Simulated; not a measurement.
Structure: PbCl2 as a 2H monolayer, at its r2SCAN minimum. In-plane lattice: a = 4.130 Å, b = 4.130 Å, γ = 120.0°; thickness between the outer nuclei 3.40 Å. Pb has 6 Cl at 2.93 Å; Cl has 3 Pb at 2.93 Å.

```cif
data_structure
_symmetry_space_group_name_H-M 'P 1'
_symmetry_Int_Tables_number 1
_cell_length_a 4.1304
_cell_length_b 4.1304
_cell_length_c 30.1827
_cell_angle_alpha 90.000
_cell_angle_beta 90.000
_cell_angle_gamma 120.000
_cell_volume 445.94
loop_
_atom_site_label
_atom_site_type_symbol
_atom_site_fract_x
_atom_site_fract_y
_atom_site_fract_z
_atom_site_occupancy
Pb1 Pb 0.33333 0.66667 0.29818 1
Cl1 Cl 0.66667 0.33333 0.35458 1
Cl2 Cl 0.66667 0.33333 0.24178 1
```
Periodic in the plane only; c spans the vacuum.

4 runs of a plane-wave code on this cell differ in the functional (and in the settings that go with it). Levels are in eV from each run's valence top; v1 is the last filled band, c1 the first empty one.

Run A, mean stress -1.5 N/m (compression positive):
```tsv
point	v5	v3	v1	c1	c2	c3
Γ	-1.14	-0.76	-0.57	3.50	5.09	5.09
M	-2.34	-0.93	-0.36	3.31	5.03	5.27
K	-2.33	-1.42	0.00	3.44	5.25	5.59
```

Run B, mean stress +0.2 N/m (compression positive):
```tsv
point	v5	v3	v1	c1	c2	c3
Γ	-1.42	-1.01	-0.63	4.70	6.28	6.28
M	-2.62	-1.20	-0.37	4.35	6.25	6.45
K	-2.68	-1.70	0.00	4.46	6.45	6.83
```

Run C, mean stress +0.2 N/m (compression positive):
```tsv
point	v5	v3	v1	c1	c2	c3
Γ	-1.44	-1.03	-0.64	5.41	7.01	7.01
M	-2.67	-1.22	-0.38	5.06	6.98	7.19
K	-2.71	-1.72	0.00	5.18	7.18	7.57
```

Run D, mean stress +0.6 N/m (compression positive):
```tsv
point	v5	v3	v1	c1	c2	c3
Γ	-1.17	-0.79	-0.56	3.73	5.24	5.24
M	-2.31	-0.96	-0.34	3.48	5.21	5.40
K	-2.32	-1.42	0.00	3.58	5.39	5.74
```

Q: Match the runs to LDA, PBE, HSE06, PBE0.

A: A is LDA, B is HSE06, C is PBE0, D is PBE. In order of the gap: LDA 3.31, PBE 3.48, HSE06 4.35, PBE0 5.06 eV.

The cell comes from a prototype generator: it can be a known phase or a hypothetical one. Spin polarisation is off.

Spin-orbit coupling is left out; in compounds of Pb, Bi, Tl or Hg it can lower a gap by up to about 1 eV, split its edges or invert the bands.

The stress of a hybrid is loosely converged in these runs.

The meshes of the hybrids are coarse, so their gaps aren't converged to the digits shown.

Wall times with 3 atoms in the input: LDA single point, 7.6 s on 2 threads; PBE band structure, 11 s on 2 threads; r2SCAN relaxation, 13 s on one NVIDIA H100 GPU, with 2 threads; PBE relaxation, 26 s on one NVIDIA H100 GPU, with 2 threads; PBE0 single point, 31 s on one NVIDIA H100 GPU, with 2 threads; HSE06 single point, 33 s on one NVIDIA H100 GPU, with 2 threads. They ran on 2 threads of AMD EPYC 7R13 (Zen 3), plus one NVIDIA H100 GPU for 4 of the runs. This isn't a like-for-like benchmark. The hosts were shared with other jobs. The program was a development build.
